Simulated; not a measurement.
Method: DFT PBE, scalar-relativistic, plane waves, PAW. All cells share a 420 eV cutoff and Γ-centred k meshes spaced at most about 0.3 Å⁻¹ (about 0.25 or finer for metals, 2π included). No spin polarisation.

Temperature and zero-point effects are left out.

Two relaxed structures of ZnCd₄S:

A. Space group F-43m (No. 216), cubic, a = 8.199 Å. Zn is surrounded by 12 Cd at 3.40 Å and 4 S at 3.55 Å; Cd is surrounded by 6 Cd at 2.90 Å, 3 Zn at 3.40 Å and 3 S at 3.40 Å; S has 12 Cd at 3.40 Å and 4 Zn at 3.55 Å.

B. Space group P4/mmm (No. 123), tetragonal, a = 4.451 Å, c = 7.173 Å. Zn is surrounded by 8 Cd at 2.78 Å; Cd has 2 Zn at 2.78 Å, 2 S at 2.94 Å and 5 Cd at 3.15–3.33 Å; S has 8 Cd at 2.94 Å.

Question: Which would you expect to be lower, and how large is the difference?

Answer: B is lower, by 299 meV/atom. A has space group F-43m (No. 216), 23.0 Å³/atom and no gap on its mesh; B has space group P4/mmm (No. 123), 23.7 Å³/atom and no gap. Counting Cd or Zn atoms around S (for each partner element, those within 1.25 times its shortest distance or 1.15 times the sum of covalent radii, where it is the nearest in units of that sum or under 1.3; the shortest distance is added where it exceeds 1.18 times the sum of covalent radii), A has S 12 from 3.4 Å and B has S 8 from 2.9 Å. The lower one is the more open, so pressure narrows the difference. Both come from invented guesses.

Cells relaxed within their symmetry can be saddle points.
